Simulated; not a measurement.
An input (plane waves, PAW) for YbSn3 in the AuCu3-type structure that has something wrong with it:

```yaml
crystal:
  lattice:
    - [4.6834880793, 0.0, 0.0]
    - [0.0, 4.6834880793, 0.0]
    - [0.0, 0.0, 4.6834880793]
  atoms:
    - { symbol: Yb, position: [0.0, 0.0, 0.0] }
    - { symbol: Sn, position: [0.0, 0.5, 0.5] }
    - { symbol: Sn, position: [0.5, 0.5, 0.0] }
    - { symbol: Sn, position: [0.5, 0.0, 0.5] }
basis:
  ecutwfc: 500
  ecutrho_ratio: 4
kpoints:
  mp_grid: { grid: [8, 8, 8] }
hamiltonian:
  xc: r2scan
scf:
  occupations: { method: fermi_dirac, width: 2.0 }
  max_iter: 50
output:
  forces: true
  stress: true
```

Launched as:
```sh
dft run input.yaml --threads 4 --pin off --max-ram 7168MiB --backend cpu --events-out ev --progress --plain --runs-dir out
```

Problem. What is wrong with it?

Solution. A smearing of electronvolts. Against the sound input: scf.occupations: {"method": "gaussian", "width": 0.05} → {"method": "fermi_dirac", "width": 2.0} (the cap on iterations is only a precaution).

What the program printed:

```
SCF iter   1: F=—  HF=-31946.019142 eV  |F-HF|=—  |Δ(HF+E_count)|=         —  Δρ=2.82e-1  dr2=7.70e1  dr2_τ=6.08e-2  ethr=1.77e-3  ⟨swp⟩=5.7  Hψ=5302  notcnv=0
SCF iter   2: F=—  HF=-31984.172793 eV  |F-HF|=—  |Δ(HF+E_count)|=    3.82e1  Δρ=2.46e-1  dr2=6.24e1  dr2_τ=1.13e0  ethr=1.77e-3  ⟨swp⟩=3.1  Hψ=4462  notcnv=0
SCF iter   3: F=—  HF=-31951.867109 eV  |F-HF|=—  |Δ(HF+E_count)|=    3.23e1  Δρ=1.69e-1  dr2=2.76e1  dr2_τ=2.54e-2  ethr=1.77e-3  ⟨swp⟩=3.6  Hψ=3655  notcnv=0
SCF iter   4: F=—  HF=-31943.544294 eV  |F-HF|=—  |Δ(HF+E_count)|=    8.32e0  Δρ=1.72e-1  dr2=2.80e1  dr2_τ=4.14e-2  ethr=1.77e-3  ⟨swp⟩=4.3  Hψ=4070  notcnv=0
SCF iter   5: F=—  HF=-31941.098129 eV  |F-HF|=—  |Δ(HF+E_count)|=    2.45e0  Δρ=4.79e-3  dr2=4.76e-2  dr2_τ=1.09e-1  ethr=1.77e-3  ⟨swp⟩=3.0  Hψ=3291  notcnv=0
SCF iter   6: F=—  HF=-31941.136240 eV  |F-HF|=—  |Δ(HF+E_count)|=   3.81e-2  Δρ=1.84e-2  dr2=3.74e-1  dr2_τ=1.42e-4  ethr=7.21e-5  ⟨swp⟩=2.0  Hψ=2725  notcnv=0
SCF iter   7: F=—  HF=-31941.119790 eV  |F-HF|=—  |Δ(HF+E_count)|=   1.64e-2  Δρ=1.02e-2  dr2=1.16e-1  dr2_τ=5.16e-4  ethr=7.21e-5  ⟨swp⟩=2.0  Hψ=1673  notcnv=0
SCF iter   8: F=—  HF=-31941.111907 eV  |F-HF|=—  |Δ(HF+E_count)|=   7.88e-3  Δρ=2.89e-3  dr2=9.91e-3  dr2_τ=4.66e-5  ethr=7.21e-5  ⟨swp⟩=1.9  Hψ=1525  notcnv=0
...
SCF 1, on 40 bands, converged in 15 iterations: F = -31941.111105 eV; the run's SCF on all bands comes behind
...
SCF iter   6: F=—  HF=-31942.085923 eV  |F-HF|=—  |Δ(HF+E_count)|=   8.23e-6  Δρ=1.76e-4  dr2=3.00e-5  dr2_τ=1.18e-7  ethr=1.72e-8  ⟨swp⟩=2.0  Hψ=5707  notcnv=0
SCF iter   7: F=—  HF=-31942.085924 eV  |F-HF|=—  |Δ(HF+E_count)|=   1.09e-6  Δρ=8.85e-5  dr2=8.25e-6  dr2_τ=3.33e-8  ethr=1.72e-8  ⟨swp⟩=2.0  Hψ=4562  notcnv=0
SCF iter   8: F=—  HF=-31942.085922 eV  |F-HF|=—  |Δ(HF+E_count)|=   2.50e-6  Δρ=2.64e-5  dr2=9.33e-7  dr2_τ=2.60e-9  ethr=1.25e-8  ⟨swp⟩=2.0  Hψ=4544  notcnv=0
SCF iter   9: F=-31942.085922 eV  HF=-31942.085922 eV  |F-HF|=9.08e-9  |Δ(HF+E_count)|=   2.80e-8  Δρ=3.11e-6  dr2=1.29e-8  dr2_τ=1.06e-9  ethr=1.52e-10  ⟨swp⟩=10.2  Hψ=17030  notcnv=0
```

```
SCF 2 converged in 9 iterations: F = -31942.085922 eV  dr2 = 1.29e-8
SCF converged after 24 iterations (15 of them on 40 bands)
Free energy (F): -31942.085922 eV
E sigma→0 (E₀):  -31924.215721 eV
Entropy (-TS):   -35.740403 eV (-8935.101 meV/atom)
Fermi energy:    12.470481 eV
--- Forces (eV/Å), atoms counted from 1 ---
  atom   1  Yb     0.00000000     0.00000000     0.00000000
  atom   2  Sn     0.00000000     0.00000000     0.00000000
  atom   3  Sn     0.00000000     0.00000000     0.00000000
  atom   4  Sn     0.00000000     0.00000000     0.00000000
--- Stress (GPa, compression-positive) ---
       14.894610       0.000000       0.000000
        0.000000      14.894610       0.000000
        0.000000       0.000000      14.894610
  P = ⅓ Tr σ = 14.8946 GPa (148.946 kbar)
```

The run converged all the same; its pressure of 15 GPa shows the fault against the sound run's. Its energy lies -198 meV/atom from the sound one. Cost: 27 s on 4 threads of Arm Neoverse V1 (shared host), peak memory 0.89 GiB. The run before the change (r²SCAN, 500 eV, 8×8×8 mesh) gave:

| run | P (GPa) | gap on the mesh (eV) | cell moment (μB) | largest force component (eV/Å) |
| --- | --- | --- | --- | --- |
| sound | 0.0 | metal | – | 0.000 |
| spoiled | 14.9 | metal | – | 0.000 |

The compound is reported in the structure type of the start.

Of that run: Without a U the 4f levels of Yb lie too near the Fermi level, so their share of the states there, and what hangs on it, is overstated. Spin polarisation wasn't allowed in this run, so with an open shell this may not be the ground state.
